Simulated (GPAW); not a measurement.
Runs of GPAW 26.7.0 on CuO. The structure is tetragonal, space group P4/nmm (No. 129). Conventional cell: a = 3.175 Å, b = 3.175 Å, c = 4.650 Å, α = 90.00°, β = 90.00°, γ = 90.00°. Cu (site symmetry -4m2) has 4 O at 2.02 Å and 4 Cu at 2.25 Å as nearest neighbours. O (site symmetry 4mm) is surrounded by 4 Cu at 2.02 Å. The cell was built by a generator and needn't be a form met in nature.

```csv
level,U,gap on the mesh (eV),pressure (GPa),largest force (eV/Å)
r2SCAN+U,Cu d U = 5 eV,none,9.9,1.20
r2SCAN+U,Cu d U = 8 eV,none,8.8,(b)
r2SCAN,-,none,12.4,1.20
r2SCAN+U,Cu d U = 4 eV,none,10.4,1.22
r2SCAN+U,Cu d U = 6 eV,none,9.5,1.19
r2SCAN+U,Cu d U = 3 eV,none,10.8,1.22
r2SCAN+U,Cu d U = 1 eV,none,(a),1.21
r2SCAN+U,Cu d U = 2 eV,none,11.3,1.22
```

Alike in all rows: task single point; potentials or basis GPAW PAW data sets (gpaw-data 1.2.1), pw; no spin polarisation; cell as given; k mesh 7 × 7 × 5; cutoff (eV) 800; smearing fermi-dirac 0.05 eV.

Question: Fill in the values left out.

Answer: (a) 11.9; (b) 1.13.

Caveats: with this Cu data set, volumes or pressures lay over 1.5 % or 2 GPa off other programs in two to four cells of ten; the PAW data sets were made with another functional, which shifts forces and pressure a little; the run has no spin polarisation; U without spin polarisation on a metal has little footing (some runs); semilocal functionals often make such compounds metallic where correlation or magnetic order opens a gap, which also shifts bond lengths (some runs).

A gap of «none» marks a metal or a gap under the smearing width.

Wall time of the runs with 4 atoms in the input: r2SCAN+U single point (7 runs), 2.6 to 2.8 min each; r2SCAN single point, 2.9 min. They ran on one thread of Arm Neoverse V1. Each time covers all that its run computed. The hosts were shared with other jobs.
